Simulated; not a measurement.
**Structure relaxation of YRu₂**

Computed with DFT PBE, scalar-relativistic, plane waves, PAW. Cutoff 420 eV, Γ-centred k mesh, Gaussian smearing, no spin polarisation in the final step.

The start puts YRu₂ on the MoSi2 (C11b) structure type (I4/mmm, No. 139), with Y in place of Mo, Ru in place of Si, at a guessed volume.

```
Y Ru
1.0
    -1.74466    1.74466    4.27986
     1.74466   -1.74466    4.27986
     1.74466    1.74466   -4.27986
Y Ru
1 2
Direct
  0.00000 0.00000 0.00000
  0.66500 0.66500 0.00000
  0.33500 0.33500 0.00000
```

Cell and atoms relax at zero pressure; the relaxation can't lower the symmetry of the start. After a coarse first stage the cell is made exact in the group found at 0.06 Å.

The zero of energy is the elements' standard structures at the same level; no fitted shifts are applied.

(1) Which crystal results?

(2) What are its volume, energy, density and gap?

Answers

(1) It keeps I4/mmm (No. 139), but not the shape of the type it started on. Conventional cell: a = 2.975 Å, c = 12.142 Å. Y is coordinated by 4 Y at 2.97 Å and 8 Ru at 3.11 Å; Ru has 4 Ru at 2.58 Å, 4 Ru at 2.97 Å and 4 Y at 3.11 Å.

```cif
data_structure
_symmetry_space_group_name_H-M 'I4/mmm'
_symmetry_Int_Tables_number 139
_cell_length_a 2.9747
_cell_length_b 2.9747
_cell_length_c 12.1416
_cell_angle_alpha 90.000
_cell_angle_beta 90.000
_cell_angle_gamma 90.000
_cell_volume 107.44
loop_
_atom_site_label
_atom_site_type_symbol
_atom_site_symmetry_multiplicity
_atom_site_Wyckoff_symbol
_atom_site_fract_x
_atom_site_fract_y
_atom_site_fract_z
_atom_site_occupancy
Y1 Y 2 a 0.00000 0.00000 0.00000 1
Ru1 Ru 4 e 0.50000 0.50000 0.18823 1
```

(2) The volume per atom is 17.91 Å³ and the density is 9.00 g/cm³. The energy over the elements is 0.08 eV/atom and the gap on the 22×22×22 mesh is 0 eV (a metal).

The final run used a 22×22×22 mesh on its 3-atom cell and 0.10 eV smearing. The k mesh leaves about 4 meV/atom of noise in metals. Symmetry constrained the relaxation, so the result can be a saddle point.

Cost: 3 runs of about 5.1 core-minutes in all, on Intel Xeon Platinum 8375C (Ice Lake) (shared hosts).